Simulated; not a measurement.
**How the conductance of ZrC/MoSe2/ZrC changes with thickness**

Aim: the conductance of ZrC/MoSe2/ZrC junctions as the barrier thickens. Both electrodes are ZrC rock salt(111); the barrier is MoSe2 3R layers (two layers in the relaxed core). In the first transport cell, after relaxation, the nearest pair of electrode and barrier is Zr–Se at 2.77 Å, along the normal, at the lower face and Zr–Se at 2.77 Å, along the normal, at the upper one. All share a net of side 3.33 Å, which strains the lower electrode by +0.0 % and the barrier by +0.9 %, against typed lattice constants near PBE's. The first steps treat the bulk electrodes alone.

Program: an electronic-structure code. Level of theory: PBE+D3(BJ) DFT, plane waves, PAW files, in the first sound run; inputs show where later runs differ. Results are calculated unless marked as measured.

### 1. The starting structure

It takes space group Fm-3m (No. 225, cubic). The conventional cell has a = 4.710 Å, b = 4.710 Å, c = 4.710 Å, α = 90.00°, β = 90.00°, γ = 90.00°. Nearest to Zr lie 6 C at 2.35 Å. C has 6 Zr at 2.35 Å nearest. Farther neighbours are not listed.

As a file:

```cif
data_structure
_symmetry_space_group_name_H-M 'Fm-3m'
_symmetry_Int_Tables_number 225
_cell_length_a 4.7097
_cell_length_b 4.7097
_cell_length_c 4.7097
_cell_angle_alpha 90.000
_cell_angle_beta 90.000
_cell_angle_gamma 90.000
_cell_volume 104.47
loop_
_atom_site_label
_atom_site_type_symbol
_atom_site_symmetry_multiplicity
_atom_site_Wyckoff_symbol
_atom_site_fract_x
_atom_site_fract_y
_atom_site_fract_z
_atom_site_occupancy
Zr1 Zr 4 a 0.00000 0.00000 0.00000 1
C1 C 4 b 0.50000 0.00000 0.00000 1
```

### 2. The strained electrode

The electrode is held to the junction's net and relaxed along the normal; its spacing is used for the ideal lead layers.

File input.yaml:

```yaml
crystal:
  lattice:
    - [3.33, 0.0, 0.0]
    - [-1.665, 2.8838645946, 0.0]
    - [0.0, 0.0, 8.1587702258]
  atoms:
    - { symbol: Zr, position: [0.0, 0.0, 0.0] }
    - { symbol: C, position: [0.3333333333, 0.6666666667, 0.1666666667] }
    - { symbol: Zr, position: [0.6666666667, 0.3333333333, 0.3333333333] }
    - { symbol: C, position: [0.0, 0.0, 0.5] }
    - { symbol: Zr, position: [0.3333333333, 0.6666666667, 0.6666666667] }
    - { symbol: C, position: [0.6666666667, 0.3333333333, 0.8333333333] }
kpoints:
  mp_grid: { grid: [12, 12, 4] }
scf:
  occupations: { method: fermi_dirac, width: 0.1 }
  max_iter: 150
hamiltonian:
  xc: pbe
  dispersion: d3bj
relax:
  f_tol: 0.01
  max_steps: 40
  cell: { fix: [a, b, angles] }
```

On the command line:

```console
dft run input.yaml --threads 4 --pin off --max-ram 10240MiB --backend cpu --events-out ev --progress --plain --runs-dir out
```

Numbers of over 12 decimals in the logs are rounded to 6 here.

The log of the run:

```text
Engine: dft, aarch64-unknown-linux-gnu
Pseudopotentials: kind: paw
Pseudopotential: Zr, paw, valence charge 12, recommended cutoff 420 eV (normal), Zr.paw
Pseudopotential: C, paw, valence charge 4, recommended cutoff 420 eV (normal), C.paw
Functional definition: PBE
  parameter kappa = 0.804
  parameter beta = 0.066725
  exchange = pbe_x(kappa = kappa, mu = beta*pi^2/3)
  correlation = pbe_c(beta = beta)
Crystal: 6 atoms, lattice volume = 78.351 Å³
Basis set: ecut = 420 eV, 1563 PW (Γ), exchange–correlation on 48×48×120 points (8 copies of the dense FFT grid, shifted against one another)
Bands: 30, of which v1, the nominal top of the filled ones, is band 24 counted from 1 (23 counted from 0)
Symmetry: 36 space group operations
Space group: R-3m (ITA 166), of the structure as read, at distance tolerance 4.3e-5 Å
k-points: 69 of 576
Non-local potential: Zr, projectors of the file, l = 0: 3, l = 1: 2, l = 2: 2, l = 3: 2
Non-local potential: C, projectors of the file, l = 0: 2, l = 1: 2, l = 2: 1
PAW form: soft (Blöchl's): semilocal exchange-correlation on the pseudo side does not see the compensation charge
PAW one-centre angular grid: Zr, 590 points (default); XC on 64 Gauss nodes
PAW one-centre angular grid: C, 110 points (default); XC on 64 Gauss nodes
Initial density: superposition of atomic densities (neutral atoms: chi_scale 0, normalization atom), corrected by the library's trained network
Initial wavefunctions: pseudopotential atomic-orbital guess
Functional: x = pbe(κ = 0.804, μ = 0.219515), c = pbe(β = 0.066725)
SCF iter   1: F=—  HF=-13311.887617 eV  |F-HF|=—  |Δ(HF+E_count)|=         —  Δρ=1.38e-3  dr2=1.43e-3  ethr=1.77e-3  ⟨swp⟩=4.2  Hψ=8009  notcnv=0
preconditioner: auto → Kerker (q_TF=auto, 2.514 Å⁻¹)  [metal: Δε(μ)=0.090 eV  Ē_g=16.613 eV  σ=0.100 eV  W_gap=0.22  n_scr=24 (ndim 8)  ℏωp=27.2 eV  f_vac=0.000  D(μ)=0.91/eV (n_scr^D=2)]
SCF iter   2: F=—  HF=-13311.885825 eV  |F-HF|=—  |Δ(HF+E_count)|=   1.79e-3  Δρ=5.48e-4  dr2=8.00e-5  ethr=2.99e-6  ⟨swp⟩=2.0  Hψ=4199  notcnv=0
SCF iter   3: F=—  HF=-13311.885894 eV  |F-HF|=—  |Δ(HF+E_count)|=   6.84e-5  Δρ=2.47e-4  dr2=1.41e-5  ethr=1.67e-7  ⟨swp⟩=2.0  Hψ=2618  notcnv=0
SCF iter   4: F=—  HF=-13311.885909 eV  |F-HF|=—  |Δ(HF+E_count)|=   1.52e-5  Δρ=2.69e-5  dr2=4.22e-7  ethr=2.93e-8  ⟨swp⟩=2.9  Hψ=3640  notcnv=0
iter 5 did not close the SCF: its close was put off for the readings that it lacked (scf_convergence_deferred on its scf_iter line)
SCF iter   5: F=-13311.885909 eV  HF=-13311.885909 eV  |F-HF|=8.00e-9  |Δ(HF+E_count)|=   1.74e-8  Δρ=9.15e-6  dr2=4.35e-8  ethr=8.80e-10  ⟨swp⟩=2.3  Hψ=3171  notcnv=0
SCF iter   6: F=-13311.885909 eV  HF=-13311.885909 eV  |F-HF|=3.07e-10  |Δ(HF+E_count)|=   1.52e-8  Δρ=1.54e-6  dr2=7.87e-10  ethr=9.06e-11  ⟨swp⟩=2.0  Hψ=6627  notcnv=0
SCF 1 converged in 6 iterations: F = -13311.885909 eV  dr2 = 7.87e-10
  greatest PAW one-centre occupation: 0.996 electrons in one spin orbital (limit 2), on the Zr atom at site 4 (counted from 0), in its partial waves of l = 0
relax step   1: F+E_penalty+E_count = -13311.88590896 eV  Δ(F+E_penalty+E_count) = +0.000e0 eV  max|allowed force component| = 3.297e-26 eV/Å  Δτ_max = 0.0000 Å  P = -5.193 GPa  Ω = 78.351 Å³  fix = [a, b, alpha, beta, gamma]  reactions: a -5.171, b -5.171 GPa  (6 SCF iters, dr2 threshold 1.00e-7 eV, accepted)
Crystal: 6 atoms, lattice volume = 75.763 Å³
Basis set: ecut = 420 eV, 1515 PW (Γ), exchange–correlation on 48×48×120 points (8 copies of the dense FFT grid, shifted against one another)
Initial density: handed on by an earlier stage of this run
Initial wavefunctions: those handed on with the density
iter 1 solved again at ethr=4.89e-5 eV; its pass at ethr=3.10e-3 eV (dr2=2.35e-2 eV) is discarded
SCF iter   1: F=—  HF=-13311.864353 eV  |F-HF|=—  |Δ(HF+E_count)|=         —  Δρ=5.24e-3  dr2=2.36e-2  ethr=4.89e-5  ⟨swp⟩=1.2  Hψ=12050  notcnv=0
preconditioner: auto → Kerker (q_TF=auto, 2.528 Å⁻¹)  [metal: Δε(μ)=0.055 eV  Ē_g=16.681 eV  σ=0.100 eV  W_gap=0.14  n_scr=24 (ndim 8)  ℏωp=27.6 eV  f_vac=0.000  D(μ)=0.91/eV (n_scr^D=2)]
SCF iter   2: F=—  HF=-13311.859335 eV  |F-HF|=—  |Δ(HF+E_count)|=   5.02e-3  Δρ=1.66e-3  dr2=1.55e-3  ethr=4.89e-5  ⟨swp⟩=2.0  Hψ=2891  notcnv=0
SCF iter   3: F=—  HF=-13311.859092 eV  |F-HF|=—  |Δ(HF+E_count)|=   2.43e-4  Δρ=6.98e-4  dr2=2.53e-4  ethr=3.22e-6  ⟨swp⟩=2.2  Hψ=2643  notcnv=0
SCF iter   4: F=—  HF=-13311.859056 eV  |F-HF|=—  |Δ(HF+E_count)|=   3.69e-5  Δρ=8.85e-5  dr2=4.96e-6  ethr=5.27e-7  ⟨swp⟩=3.0  Hψ=3883  notcnv=0
SCF iter   5: F=-13311.859056 eV  HF=-13311.859056 eV  |F-HF|=2.91e-8  |Δ(HF+E_count)|=   6.35e-7  Δρ=1.68e-5  dr2=1.69e-7  ethr=1.25e-9  ⟨swp⟩=4.1  Hψ=7345  notcnv=0
SCF 2 converged in 5 iterations: F = -13311.859056 eV  dr2 = 1.69e-7
relax step   2: F+E_penalty+E_count = -13311.85905624 eV  Δ(F+E_penalty+E_count) = +2.685e-2 eV  max|allowed force component| = 3.806e-26 eV/Å  Δτ_max = 0.0000 Å  P = +2.455 GPa  Ω = 75.763 Å³  energy of the carried Pulay correction = +3.254e-3 eV  fix = [a, b, alpha, beta, gamma]  (5 SCF iters, dr2 threshold 6.00e-7 eV, rejected (line search))
Crystal: 6 atoms, lattice volume = 77.410 Å³
Basis set: ecut = 420 eV, 1539 PW (Γ), exchange–correlation on 48×48×120 points (8 copies of the dense FFT grid, shifted against one another)
iter 1 solved again at ethr=1.96e-5 eV; its pass at ethr=3.10e-3 eV (dr2=9.40e-3 eV) is discarded
SCF iter   1: F=—  HF=-13311.905233 eV  |F-HF|=—  |Δ(HF+E_count)|=         —  Δρ=3.44e-3  dr2=1.06e-2  ethr=1.96e-5  ⟨swp⟩=1.6  Hψ=11115  notcnv=0
preconditioner: auto → Kerker (q_TF=auto, 2.519 Å⁻¹)  [metal: Δε(μ)=0.046 eV  Ē_g=16.631 eV  σ=0.100 eV  W_gap=0.11  n_scr=24 (ndim 8)  ℏωp=27.4 eV  f_vac=0.000  D(μ)=0.94/eV (n_scr^D=2)]
SCF iter   2: F=—  HF=-13311.903034 eV  |F-HF|=—  |Δ(HF+E_count)|=   2.20e-3  Δρ=1.06e-3  dr2=6.33e-4  ethr=1.96e-5  ⟨swp⟩=2.0  Hψ=2892  notcnv=0
SCF iter   3: F=—  HF=-13311.902941 eV  |F-HF|=—  |Δ(HF+E_count)|=   9.27e-5  Δρ=4.65e-4  dr2=1.17e-4  ethr=1.32e-6  ⟨swp⟩=2.3  Hψ=2736  notcnv=0
SCF iter   4: F=—  HF=-13311.902929 eV  |F-HF|=—  |Δ(HF+E_count)|=   1.20e-5  Δρ=5.44e-5  dr2=1.73e-6  ethr=2.43e-7  ⟨swp⟩=2.9  Hψ=3849  notcnv=0
SCF iter   5: F=—  HF=-13311.902927 eV  |F-HF|=—  |Δ(HF+E_count)|=   2.67e-6  Δρ=8.42e-6  dr2=3.77e-8  ethr=3.61e-9  ⟨swp⟩=2.4  Hψ=3001  notcnv=0
SCF iter   6: F=—  HF=-13311.902927 eV  |F-HF|=—  |Δ(HF+E_count)|=   1.52e-8  Δρ=1.99e-6  dr2=2.32e-9  ethr=7.85e-11  ⟨swp⟩=2.9  Hψ=3721  notcnv=0
SCF iter   7: F=-13311.902927 eV  HF=-13311.902927 eV  |F-HF|=2.00e-11  |Δ(HF+E_count)|=  6.42e-10  Δρ=2.54e-7  dr2=2.56e-11  ethr=1.00e-12  ⟨swp⟩=3.0  Hψ=8866  notcnv=0
SCF 3 converged in 7 iterations: F = -13311.902927 eV  dr2 = 2.56e-11
relax step   3: F+E_penalty+E_count = -13311.90292679 eV  Δ(F+E_penalty+E_count) = -1.702e-2 eV  max|allowed force component| = 2.387e-28 eV/Å  Δτ_max = 0.0000 Å  P = -2.554 GPa  Ω = 77.410 Å³  energy of the carried Pulay correction = +1.171e-3 eV  fix = [a, b, alpha, beta, gamma]  reactions: a -3.763, b -3.763 GPa  (7 SCF iters, accepted)
[...]
relax step   4: F+E_penalty+E_count = -13311.90296819 eV  Δ(F+E_penalty+E_count) = -4.140e-5 eV  max|allowed force component| = 5.494e-27 eV/Å  Δτ_max = 0.0000 Å  P = -2.482 GPa  Ω = 77.385 Å³  energy of the carried Pulay correction = +1.202e-3 eV  fix = [a, b, alpha, beta, gamma]  reactions: a -3.724, b -3.724 GPa  (3 SCF iters, dr2 threshold 4.54e-8 eV, accepted)
Basis set: ecut = 420 eV, 1539 PW (Γ), exchange–correlation on 48×48×108 points (8 copies of the dense FFT grid, shifted against one another)
Initial wavefunctions: pseudopotential atomic-orbital guess (no wavefunctions were taken with the density)
iter 1 solved again at ethr=4.98e-8 eV; its pass at ethr=3.10e-3 eV (dr2=2.39e-5 eV) is discarded
SCF iter   1: F=—  HF=-13311.901784 eV  |F-HF|=—  |Δ(HF+E_count)|=         —  Δρ=4.88e-5  dr2=2.95e-7  ethr=4.98e-8  ⟨swp⟩=3.4  Hψ=13600  notcnv=0
preconditioner: auto → Kerker (q_TF=auto, 2.520 Å⁻¹)  [metal: Δε(μ)=0.043 eV  Ē_g=16.637 eV  σ=0.100 eV  W_gap=0.11  n_scr=24 (ndim 8)  ℏωp=27.4 eV  f_vac=0.000  D(μ)=0.93/eV (n_scr^D=2)]
SCF iter   2: F=—  HF=-13311.901866 eV  |F-HF|=—  |Δ(HF+E_count)|=   8.23e-5  Δρ=2.58e-5  dr2=6.57e-8  ethr=6.14e-10  ⟨swp⟩=2.0  Hψ=2923  notcnv=0
SCF iter   3: F=—  HF=-13311.901867 eV  |F-HF|=—  |Δ(HF+E_count)|=   2.56e-7  Δρ=5.23e-6  dr2=3.79e-9  ethr=1.37e-10  ⟨swp⟩=2.0  Hψ=2879  notcnv=0
SCF iter   4: F=—  HF=-13311.901867 eV  |F-HF|=—  |Δ(HF+E_count)|=   9.22e-9  Δρ=5.28e-7  dr2=1.36e-10  ethr=7.89e-12  ⟨swp⟩=2.0  Hψ=2899  notcnv=0
SCF iter   5: F=-13311.901867 eV  HF=-13311.901867 eV  |F-HF|=3.64e-12  |Δ(HF+E_count)|=  5.09e-11  Δρ=7.36e-8  dr2=2.38e-12  ethr=1.00e-12  ⟨swp⟩=4.0  Hψ=7304  notcnv=0
SCF 5 converged in 5 iterations: F = -13311.901867 eV  dr2 = 2.38e-12
relax step   5: F+E_penalty+E_count = -13311.90186675 eV  Δ(F+E_penalty+E_count) = +1.101e-3 eV  max|allowed force component| = 7.657e-28 eV/Å  Δτ_max = 0.0000 Å  P = -2.503 GPa  Ω = 77.385 Å³  fix = [a, b, alpha, beta, gamma]  reactions: a -3.736, b -3.736 GPa  stress off target by 3.63e-2 GPa on what of the cell is left free  SCF on the basis re-selected at this cell (its energy is not comparable with the rows above)  (5 SCF iters)
basis re-selected at this cell: Δ(F+E_penalty+E_count) = +1.101e-3 eV, ΔP = -0.021 GPa vs the last step (what re-selecting the basis moved, of the pressure what is left beyond the Pulay correction that the steps carried, after the strain that the cell walked since its last selection, with what the two solves' SCF thresholds leave and, on support functions, any second-order correction that the steps lacked; it is no measure of the basis error at this ecutwfc). The dense FFT grid was sized anew with the basis: this SCF ran on 24×24×54 points, the steps before it on 24×24×60, so part of this shift can come from that change (see relax.cell in the input reference). [rest of the remark cut]
SCF converged after 5 iterations
Free energy (F): -13311.901867 eV
Harris-Foulkes:  -13311.901867 eV  (|F-HF|=3.64e-12)
Internal energy: -13311.870717 eV  (E = F + TS)
E sigma→0 (E₀):  -13311.886292 eV
Entropy (-TS):   -0.031150 eV (-5.192 meV/atom)
Fermi energy:    14.993415 eV
--- Per-component energies (eV) ---
  E_band       = -140.687742
  E_kinetic    = 1269.104605
  E_local      = -1774.213938  (includes V_loc(G=0)·N_el)
  E_nonlocal   = 313.343873
  E_hartree    = 533.217419
  E_xc         = -634.780208
  E_vxc        = -758.973867  (∫ρ·V_xc dr)
  E_paw        = -9156.116185  (= ΣΔE_a)
  E_vpaw       = -256.383323  (= ΣTr[D̂ρ^β])
  E_aug_tail   = 0.000099  (compensation charges beyond the density's cutoff)
  E_ewald      = -3860.011192
  E_disp       = -2.415190  (pairwise vdW)
  E_smearing   = -0.031150  (= −TS)
  E_closure    = 0.000000  (closes the sum)
  Σ components = -13311.901867   (vs F -13311.901867, Δ=0.00e0)
--- Forces (eV/Å), atoms counted from 1 ---
  atom   1  Zr     0.00000000     0.00000000     0.00000000
  atom   2  C      0.00000000    -0.00000000     0.00000000
  atom   3  Zr     0.00000000     0.00000000     0.00000000
  atom   4  C     -0.00000000     0.00000000     0.00000000
  atom   5  Zr     0.00000000     0.00000000     0.00000000
  atom   6  C      0.00000000     0.00000000    -0.00000000
  max |Σ_I F_I| component: 9.90e-28 eV/Å
--- Stress (GPa, compression-positive) ---
       -3.736291       0.000000       0.000000
        0.000000      -3.736291       0.000000
       -0.000000       0.000000      -0.036326
  P = ⅓ Tr σ = -2.5030 GPa (-25.030 kbar)
--- Relaxed structure (4 steps of the walk, 3 accepted, 1 SCFs on fresh bases) ---
  F+E_penalty+E_count = -13311.90186675 eV   max|allowed force component| = 7.657e-28 eV/Å   (the final SCF, on the basis selected at the relaxed cell)
  cell:  # Å, volume = 77.3849 Å³
    - [3.330000, 0, 0]
    - [-1.665000, 2.883865, 0]
    - [0, 0, 8.058184]
  atoms:
    - { symbol: Zr, position: [0, 0, 0] }
    - { symbol: C, position: [0.333333, 0.666667, 0.166667] }
    - { symbol: Zr, position: [0.666667, 0.333333, 0.333333] }
    - { symbol: C, position: [0, 0, 0.5] }
    - { symbol: Zr, position: [0.333333, 0.666667, 0.666667] }
    - { symbol: C, position: [0.666667, 0.333333, 0.833333] }
```

Run time: 11 s. Hardware: 4 threads of Arm Neoverse V1, shared host; peak memory 0.55 GiB; 37 s of CPU time.

The steps of the relaxation:

```csv
step,energy less that of the first step (eV),largest force component (eV/Å),pressure (GPa),volume (Å³)
1,0.0000,0.0000,-5.19,78.35
2,0.0269,0.0000,2.45,75.76
3,-0.0170,0.0000,-2.55,77.41
4,-0.0171,0.0000,-2.48,77.38
5*,-0.0160,0.0000,-2.50,77.38
```

Relaxation steps marked * repeat the geometry before them on a plane-wave basis chosen anew for their cell, so energy and pressure can jump there. Relaxation step 2 was tried and not accepted.

Forces are held to the 36 operations that the run works with; a distortion that breaks them can't arise in this run.

```csv
cell as run,before,after,change
a (Å),3.330,3.330,-0.0 %
b (Å),3.330,3.330,-0.0 %
c (Å),8.159,8.058,-1.2 %
volume (Å³/atom),13.06,12.90,-1.2 %
```

The relaxed structure:

```xyz
6
Lattice="3.3300 0.0000 0.0000 -1.6650 2.8839 0.0000 0.0000 0.0000 8.0582" Properties=species:S:1:pos:R:3 pbc="T T T"
Zr    0.0000    0.0000    0.0000
C     0.0000    1.9226    1.3430
Zr    1.6650    0.9613    2.6861
C     0.0000    0.0000    4.0291
Zr    0.0000    1.9226    5.3721
C     1.6650    0.9613    6.7152
```

Numbers from this step:

| Item | Value |
| --- | --- |
| free energy | -13311.9019 eV |
| Fermi energy | 14.99 eV |
| pressure | -2.503 GPa |

(Continued in part 2 of 6.)

[Logs are printed without paths, hosts, clocks, repeated set-up lines and the standing remarks that a program may print on its own settings, such as how far it seeks lower states.]

[Hosts, paths, dates, database ids (printed as entryN), source tags and the programs' standing remarks are cut or masked in the printed files.]
